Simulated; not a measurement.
The calculation used DFT PBE, scalar-relativistic, plane waves, PAW. All cells share a 420 eV cutoff and Γ-centred k meshes spaced at most about 0.3 Å⁻¹ (2π included). No spin polarisation.

These are static total energies at zero pressure.

Question: Order these relaxed structures of ZrPb2O4 by energy, lowest first, with the energy over the lowest of them.
A.

```xyz
14
Lattice="2.9284 -6.4425 0.0000 2.9284 6.4425 0.0000 0.0000 0.0000 5.9932" Properties=species:S:1:pos:R:3 pbc="T T T"
Zr    2.9284    0.0000    2.9966
Zr    0.0000    0.0000    0.0000
Pb    2.9284   -1.9655    5.8303
Pb    2.9284    4.4771    3.1595
Pb    2.9284   -4.4771    2.8337
Pb    2.9284    1.9655    0.1629
O     1.4642    0.2226    4.4949
O     4.3926   -0.2226    1.4983
O     1.4642   -0.2226    1.4983
O     4.3926    0.2226    4.4949
O     2.9284   -2.1064    3.4089
O     2.9284    4.3361    5.5809
O     2.9284   -4.3361    0.4123
O     2.9284    2.1064    2.5843
```

B.

```xyz
7
Lattice="1.9160 1.1062 9.8407 -1.9160 1.1062 9.8407 0.0000 -2.2124 9.8407" Properties=species:S:1:pos:R:3 pbc="T T T"
Zr    0.0000    0.0000    0.0000
Pb    0.0000    0.0000    6.9268
Pb    0.0000    0.0000   22.5952
O     0.0000    0.0000    2.1883
O     0.0000    0.0000   27.3337
O     0.0000    0.0000    9.1998
O     0.0000    0.0000   20.3222
```

C.

```xyz
14
Lattice="0.0000 4.9925 4.9925 4.9925 0.0000 4.9925 4.9925 4.9925 0.0000" Properties=species:S:1:pos:R:3 pbc="T T T"
Zr    4.9925    4.9925    4.9925
Zr    7.4887    7.4887    7.4887
Pb    1.2481    3.7444    3.7444
Pb    3.7444    3.7444    1.2481
Pb    1.2481    1.2481    1.2481
Pb    3.7444    1.2481    3.7444
O     6.1471    3.8379    6.1471
O     3.8379    6.1471    6.1471
O     6.1471    6.1471    3.8379
O     3.8379    3.8379    3.8379
O     6.3341    8.6433    6.3341
O     8.6433    8.6433    8.6433
O     8.6433    6.3341    6.3341
O     6.3341    6.3341    8.6433
```

Answer: A (0 meV/atom), B (51 meV/atom), C (115 meV/atom). Forms: A Cmce; B R-3m; C Fd-3m. Counting O atoms around Pb and Zr (those within 1.25 times the shortest such distance or 1.15 times the sum of covalent radii, 1.27 where that leaves under three; a plus sign parts nearer from farther groups; the shortest distance is added where it exceeds 1.18 times the sum of covalent radii): A has Zr 6, Pb 2+6; B has Zr 8, Pb 4; C has Zr 4, Pb 6 from 2.6 Å. All come from invented guesses. The lowest form computed isn't among them: it has space group Pbam (No. 55), 17.1 Å³/atom and lies 21 meV/atom below the best shown.

Weakly bound directions are ill-defined at this level, which has no dispersion term (R-3m), and this can change margins and order among such cells. Spin–orbit coupling, which can matter for Pb, is left out. Cells relaxed within their symmetry can be saddle points. Some structure types and database cells were kept out of the candidates from the start, so a known form may be missing.
